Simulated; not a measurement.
Computed with DFT PBE, scalar-relativistic, plane waves, PAW. All cells share a 420 eV cutoff and Γ-centred k meshes spaced at most about 0.3 Å⁻¹ (2π included). No spin polarisation in the final relaxations.

The zero of energy is the elements' standard structures at the same level; no fitted shifts are applied.

A relaxed structure of ZnCdTe2 has 32.81 Å³/atom, −0.441 eV/atom against the elements, a gap of 0.63 eV on its mesh:

```
Zn Cd Te
1.0
     4.50959    0.00000    0.00000
    -2.25480    3.90542    0.00000
     0.00000    0.00000    7.45245
Zn Cd Te
1 1 2
Cartesian
  0.0000 2.6036 0.0284
  2.2548 1.3018 3.7995
  0.0000 2.6036 2.7095
  2.2548 1.3018 6.6535
```

Problem. Se takes the place of Te on the same sites, and the cell is relaxed. What changes?

Solution. ZnCdSe2 has a = 4.205 Å, c = 6.946 Å: 26.58 Å³/atom, −0.644 eV/atom against the elements, a gap of 0.63 eV on its mesh. The volume per atom changes by -19.0 % and the formation energy by -0.203 eV/atom (from unrounded values). The gap widens by 0.00 eV. Covalent radii: Te 1.38 Å, Se 1.20 Å; electronegativities 2.10 and 2.55. The cell follows the size of the atom. Around Zn lie 4 Se at 2.48–2.54 Å; Cd has 4 Se at 2.64–2.67 Å; around Se on its first site lie 3 Zn at 2.54 Å and 1 Cd at 2.67 Å; around Se on its second site lie 1 Zn at 2.48 Å and 3 Cd at 2.64 Å.

```yaml
crystal:
  lattice:
    - [4.20450, 0.00000, 0.00000]
    - [-2.10225, 3.64121, 0.00000]
    - [0.00000, 0.00000, 6.94558]
  atoms:
    - { symbol: Zn, position: [0.00000, 0.00000, 0.00049] }
    - { symbol: Cd, position: [0.66667, 0.33333, 0.49448] }
    - { symbol: Se, position: [0.66667, 0.33333, 0.10960] }
    - { symbol: Se, position: [0.00000, 0.00000, 0.64344] }
```

The two cells were relaxed from separate starts that ended on the same group and sites; neither need be the stable form of its compound. Spin–orbit coupling, which can matter for Te, is left out. Kohn–Sham gaps at this level usually fall short of measured ones. The missing spin–orbit coupling can work the other way here. The reference forms of Se and Te are held partly by dispersion forces, which this level lacks. Cells relaxed within their symmetry can be saddle points.

Cost: of two of the runs behind this (PBE cell relaxation; inputs of 4 atoms), the shorter took 32 s of wall time and the longer 56 s, on one thread of Intel Xeon at 2.7 GHz. Launch command: `dft run input.yaml --threads 1 --pin off --max-ram 2560MiB --backend cpu --events-out ev --progress --plain --runs-dir out`. The hosts were shared, so the times are rough. The program was a development build.
